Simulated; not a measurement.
Dy3GaS2: relaxed-ion elastic tensor

These are results of an electronic-structure code, DFT PBE, scalar-relativistic, plane waves, PAW, and for the lanthanide a 4f-in-core norm-conserving potential, not measurements. Settings: 630 eV plane-wave cutoff, Γ-centred 12×12×4 mesh, Gaussian smearing of 0.10 eV. No spin polarisation.

Relaxed structure:
```
CELL_PARAMETERS angstrom
3.86486 0.00000 0.00000
-1.93243 3.34707 0.00000
0.00000 0.00000 10.39651
ATOMIC_POSITIONS crystal
Dy 0.66667 0.33333 0.81437
Dy 0.33333 0.66667 0.18563
Dy 0.00000 0.00000 0.50000
Ga 0.00000 0.00000 0.00000
S 0.66667 0.33333 0.34430
S 0.33333 0.66667 0.65570
```

It was reached by relaxing an invented guess, and it needn't be the stable form of this composition. In a metal, frequencies and elastic constants depend on the k mesh and the smearing, soft modes and shear constants most.

Question: Give the relaxed-ion elastic constants (GPa, Voigt order xx yy zz yz xz xy, on the Cartesian axes of the cell above).

Answer:
```
129.4  40.4  67.8 -32.4   0.0   0.0
 40.4 129.4  67.8  32.4   0.0   0.0
 67.8  67.8 112.0   0.0   0.0   0.0
-32.4  32.4   0.0  66.6   0.0   0.0
  0.0   0.0   0.0   0.0  66.6 -32.4
  0.0   0.0   0.0   0.0 -32.4  44.5
```

Question: Is the crystal stable against homogeneous strain?

Answer: Yes: the least eigenvalue of the tensor is 21.3 GPa.

Question: And the moduli of a polycrystal (Hill averages)?

Answer: B = 80 GPa, G = 39 GPa, E = 102 GPa, ν = 0.29.

The lanthanide is trivalent by construction, without f bands, f moments or other valences.
